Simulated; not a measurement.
## Two states of CrAuS2

```
Au Cr S
1.0
     1.69209    2.92496    0.00285
    -1.69054    2.92407    0.00215
    -1.68961    0.98032    6.94568
Au Cr S
1 1 2
Direct
  0.75013 0.33531 0.50836
  0.33980 0.34940 0.99199
  0.94848 0.13427 0.80945
  0.73000 0.55757 0.19975
```

Level: PBEsol, with U_eff = 4.05 eV on Cr d (all-electron-ortho-atomic projectors); 420 eV; 6×6×3 Γ-centred mesh; tetrahedron occupations; fixed geometry.

State A: Cr2 up (collinear spin). State B: no moments (no spin polarisation).

Task: Which state is lower, and how do they differ?

Result: State A is lower by 668.8 meV an atom at zero smearing.

```
state  free energy (meV/atom)  largest moment in a small sphere (μB)  net moment (μB/cell)  gap on mesh (eV)  pressure (GPa)  largest force (eV/Å)
    A                     0.0                                   2.86                  3.00              0.35            13.2                  3.00
    B                   668.8                                   0.00                  0.00             metal             6.4                  3.12
```

Origin: a strained cell with displaced atoms, so it need not be a known compound. Caveats: empty levels are not fully converged; an odd or shifted mesh can miss the band edges, so this level's true gap may be smaller; no spin-orbit coupling, which can shift this gap by tenths of an eV; atoms or cell far from equilibrium; forces and stress under tetrahedra may miss the slope of the energy; odd electron count without spin polarisation, so a magnetic state may lie lower; the k mesh is coarse if the cell is a metal.

Of two timed runs behind this (inputs of 4 atoms), the shorter needed 41 s of wall time and the longer 46 s, on one thread (processor not recorded). The program was a development build.
